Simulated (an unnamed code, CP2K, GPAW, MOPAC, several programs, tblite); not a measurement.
SrZn2N2 (CaAl2Si2 type) from semi-empirical methods to plane-wave DFT

SrZn2N2, CaAl2Si2 type, relaxed with r2SCAN in the unnamed code, was computed with several methods. Space group P-3m1 (No. 164), trigonal; a = 3.527 Å, c = 6.224 Å in the conventional setting, 13.41 Å³ an atom. Sr has 6 N at 2.67 Å; Zn has 4 N at 2.12–2.19 Å; N has 4 Zn at 2.12–2.19 Å and 3 Sr at 2.67 Å. (Calculated; spin-unpolarised; the phase may be known or hypothetical.)

```cif
data_structure
_symmetry_space_group_name_H-M 'P-3m1'
_symmetry_Int_Tables_number 164
_cell_length_a 3.5274
_cell_length_b 3.5274
_cell_length_c 6.2244
_cell_angle_alpha 90.000
_cell_angle_beta 90.000
_cell_angle_gamma 120.000
_cell_volume 67.07
loop_
_atom_site_label
_atom_site_type_symbol
_atom_site_symmetry_multiplicity
_atom_site_Wyckoff_symbol
_atom_site_fract_x
_atom_site_fract_y
_atom_site_fract_z
_atom_site_occupancy
Sr1 Sr 1 a 0.00000 0.00000 0.00000 1
Zn1 Zn 2 d 0.33333 0.66667 0.62861 1
N1 N 2 d 0.33333 0.66667 0.27684 1
```

Gaps and times are for a single point on this cell; volume and bulk modulus come from each method's own relaxation or energy curve at fixed shape, which is too stiff where a cell has free coordinates or axes. Times are rough, from shared hosts (Arm Neoverse N1), and each method has its own mesh and cell size. A dagger marks a closed or tiny gap in a crystal that DFT finds insulating: a failure of the method or a wrong SCF state. A double dagger marks a value from a curve with shape and coordinates held. PM7 (MOPAC) and GFN1-xTB (tblite) and PM6 (MOPAC): levels, charges or heat of formation failed a check of plausibility, so no values are given. PM6 (MOPAC), PM7 (MOPAC), GFN1-xTB (tblite), GFN2-xTB (tblite) treat a cluster of cells at its zone centre, which samples few k points: where these miss a band edge, the gap comes out too large for that reason alone. Gaps from k meshes are read at a limited set of points (mesh, symmetry points, PBE's band edges), so each method's own least gap may be somewhat smaller. xTB and the PM methods were fitted mostly to molecules, and can miss a solid's gap by electronvolts. Minimal bases can be far off for gaps. GLLB-SC's gap includes the derivative discontinuity. d marks a direct gap, i an indirect one (no mark: not told apart), a dash a value that wasn't computed or didn't pass its checks.

| method | kind | gap (eV) | own volume (Å³/atom) | bulk modulus (GPa) | atoms computed | processor time |
| --- | --- | --- | --- | --- | --- | --- |
| light PBE (260 eV, its own mesh) | light plane-wave | 0.58 d | – | – | 5 | 2.6 s |
| PM7 (MOPAC) | semi-empirical | – | – | – | 90 | – |
| GFN1-xTB (tblite) | tight binding | – | – | – | 90 | – |
| PBE | semilocal | 0.56 d | 13.80 | 111‡ | 5 | 16 s |
| GFN2-xTB (tblite) | tight binding | 0.00† | – | – | 90 | – |
| PBE/SZV (CP2K) | small basis | 0.00† | – | – | 5 | – |
| PM6 (MOPAC) | semi-empirical | – | – | – | 90 | – |
| r2SCAN | semilocal | 0.94 d | 13.41 | 126‡ | 5 | 40 s |
| PBE/DZVP (CP2K) | small basis | 0.50 d | 13.99‡ | 109‡ | 5 | – |
| GLLB-SC (GPAW) | model potential | 1.22 | – | – | 5 | – |

Against r2SCAN (0.94 eV) and with closed or daggered gaps left aside, the nearest gap at the points sampled is that of GLLB-SC (GPAW) (+0.28 eV) and the farthest that of PBE/DZVP (CP2K) (-0.44 eV). r2SCAN is only a yardstick of convenience: semilocal gaps usually lie below measured ones, which GLLB-SC and hybrids aim to mend.

Volumes against r2SCAN's: PBE +2.9 %.

The runs are scalar-relativistic, without spin-orbit coupling.
